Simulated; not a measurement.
**Hf started on a Sn site in rutile SnO2, 72 atoms, charge +1**

The calculation used DFT, PBEsol, PAW, plane waves.

Command:

```sh
dft run in.yaml --threads 8 --pin off --max-ram 118750MiB --runs-dir r --events-out ev --progress --plain --backend cuda --devices 0, --max-vram 170GiB
```

The input less its lattice and atoms (starting moments on atoms near the defect: 1 μB in all):

```yaml
crystal:
  symmetry: { detect: false }
kpoints:
  mp_grid: { grid: [1, 1, 1], shift: [0.25, 0.25, 0.25] }
hamiltonian:
  xc: pbesol
total_charge: 1
magnetization:
  spin_polarized: true
scf:
  occupations: { method: fermi_dirac, width: 0.01 }
relax:
  f_tol: 0.03
  max_steps: 80
  escape_saddle: false
  adjacent_minimum: "off"
output:
  forces: true
  eigenvalues: true
  populations: true
  charged_corrections: { epsilon: 12 }
```

Start:

```
Sn Hf O
1.0
     9.53809    0.00000    0.00000
     0.00000    9.53809    0.00000
     0.00000    0.00000    9.63630
Sn Hf O
23 1 48
Cartesian
  9.5173 0.0041 0.0005
  0.0016 9.5256 3.2008
  0.0129 0.0107 6.3891
  0.0085 4.7401 9.6326
  0.0187 4.7699 3.1883
  0.0259 4.7213 6.4104
  4.7715 9.5235 9.6003
  4.7863 9.5341 3.1953
  4.7150 9.5168 6.3995
  4.7884 4.7688 9.6208
  4.7491 4.7583 6.4421
  2.3611 2.3874 1.6223
  2.3864 2.4301 4.8121
  2.3762 2.3926 8.0185
  2.3958 7.1288 1.6125
  2.3883 7.1511 4.7975
  2.3934 7.1725 8.0281
  7.1766 2.3722 1.5900
  7.1555 2.3764 4.8295
  7.1746 2.3671 8.0413
  7.1415 7.1739 1.5638
  7.1219 7.1465 4.8185
  7.1324 7.1414 8.0220
  4.7417 4.7789 3.2444
  1.4594 1.4471 0.0378
  1.4686 1.4793 3.2465
  1.5153 1.4720 6.4446
  1.4576 6.2290 0.0177
  1.4477 6.2650 3.2387
  1.4581 6.2267 6.4286
  6.2333 1.4541 9.6313
  6.1936 1.5016 3.2100
  6.2293 1.4344 6.4167
  6.2472 6.2019 0.0084
  6.1799 6.2318 3.2157
  6.2186 6.2406 6.4163
  3.2991 3.3290 0.0331
  3.3406 3.2964 3.2248
  3.2893 3.3313 6.4003
  3.2893 8.0949 0.0156
  3.2933 8.0443 3.2076
  3.3172 8.0754 6.4507
  8.0459 3.2928 9.6119
  8.0711 3.3110 3.2115
  8.0913 3.3538 6.4251
  8.0874 8.0772 0.0232
  8.0621 8.0564 3.1910
  8.0776 8.1038 6.4080
  0.9280 3.8164 1.5998
  0.9363 3.8000 4.8158
  0.9272 3.8397 8.0420
  0.8795 8.5841 1.5942
  0.9103 8.6133 4.8286
  0.9211 8.6180 8.0259
  5.6594 3.7952 1.6212
  5.6894 3.8672 4.8062
  5.6859 3.8772 8.0271
  5.7150 8.6394 1.6075
  5.7022 8.6290 4.8233
  5.7297 8.6183 8.0373
  3.8320 0.9315 1.6064
  3.8850 0.9090 4.8042
  3.8550 0.9365 8.0694
  3.8589 5.6669 1.6430
  3.8461 5.6644 4.8412
  3.8190 5.6956 8.0448
  8.6106 0.9445 1.5890
  8.6369 0.9107 4.8165
  8.5798 0.9543 8.0222
  8.6163 5.6686 1.5894
  8.6150 5.7111 4.8453
  8.6115 5.6755 8.0229
```

Steps:

| step | energy less the first (eV) | largest force component (eV/Å) |
| --- | --- | --- |
| start | 0.000 | 1.333 |
| 1 | -0.680 | 0.621 |
| 2 | -0.787 | 0.019 |
| 3 | -0.787 | 0.019 |

End:

```xyz
72
Lattice="9.5381 0.0000 0.0000 0.0000 9.5381 0.0000 0.0000 0.0000 9.6363" Properties=species:S:1:pos:R:3 pbc="T T T"
Sn    9.5376    9.5358    9.6359
Sn    9.5360    0.0000    3.2127
Sn    9.5367    9.5353    6.4265
Sn    9.5358    4.7671    0.0001
Sn    9.5359    4.7685    3.2129
Sn    9.5355    4.7676    6.4253
Sn    4.7669    9.5365    0.0005
Sn    4.7669    9.5372    3.2128
Sn    4.7666    9.5369    6.4250
Sn    4.7687    4.7666    9.6332
Sn    4.7670    4.7663    6.4288
Sn    2.3749    2.3765    1.6091
Sn    2.3737    2.3752    4.8176
Sn    2.3864    2.3869    8.0314
Sn    2.3823    7.1541    1.6016
Sn    2.3802    7.1526    4.8233
Sn    2.3826    7.1521    8.0307
Sn    7.1538    2.3831    1.6022
Sn    7.1525    2.3811    4.8237
Sn    7.1536    2.3806    8.0312
Sn    7.1616    7.1625    1.6080
Sn    7.1601    7.1619    4.8172
Sn    7.1454    7.1467    8.0309
Hf    4.7669    4.7704    3.2129
O     1.4597    1.4584    9.6352
O     1.4496    1.4510    3.2131
O     1.4598    1.4578    6.4280
O     1.4519    6.2308    9.6341
O     1.4627    6.2252    3.2116
O     1.4517    6.2309    6.4280
O     6.2312    1.4518    9.6345
O     6.2270    1.4614    3.2123
O     6.2314    1.4516    6.4281
O     6.2264    6.2280    0.0080
O     6.2370    6.2386    3.2121
O     6.2263    6.2267    6.4170
O     3.3078    3.3083    0.0072
O     3.2975    3.2992    3.2135
O     3.3072    3.3077    6.4187
O     3.3020    8.0843    9.6336
O     3.3105    8.0715    3.2127
O     3.3036    8.0825    6.4263
O     8.0814    3.3051    9.6344
O     8.0721    3.3104    3.2131
O     8.0817    3.3043    6.4273
O     8.0754    8.0776    9.6329
O     8.0855    8.0859    3.2129
O     8.0754    8.0761    6.4285
O     0.9216    3.8431    1.6072
O     0.9224    3.8438    4.8182
O     0.9266    3.8462    8.0308
O     0.9213    8.6113    1.6044
O     0.9227    8.6130    4.8212
O     0.9228    8.6131    8.0309
O     5.6939    3.8366    1.6018
O     5.6956    3.8382    4.8236
O     5.6933    3.8423    8.0308
O     5.6902    8.6107    1.6072
O     5.6916    8.6127    4.8181
O     5.6870    8.6069    8.0305
O     3.8425    0.9227    1.6076
O     3.8436    0.9244    4.8177
O     3.8478    0.9284    8.0304
O     3.8366    5.6947    1.6008
O     3.8378    5.6957    4.8241
O     3.8433    5.6930    8.0315
O     8.6122    0.9231    1.6037
O     8.6135    0.9238    4.8223
O     8.6156    0.9233    8.0313
O     8.6111    5.6918    1.6073
O     8.6119    5.6930    4.8181
O     8.6069    5.6884    8.0308
```

Self-consistency was reached.

Time: 5.3 s of wall time on one NVIDIA GB200 with 8 processor threads, on a host shared with other runs; peak host memory 2 GiB.

**Question.** How much energy did the relaxation gain, and which atom moved most?

**Answer.** 0.79 eV in 3 steps, from a start with small random displacements; atom 9 (Sn) moved 0.06 Å, the median atom 0.03 Å (drift of the whole cell removed).

The moment started at 1 μB and ended at 0.9 μB; no other spin state is shown. The one k point has no symmetry partners, which can distort the end along one axis.
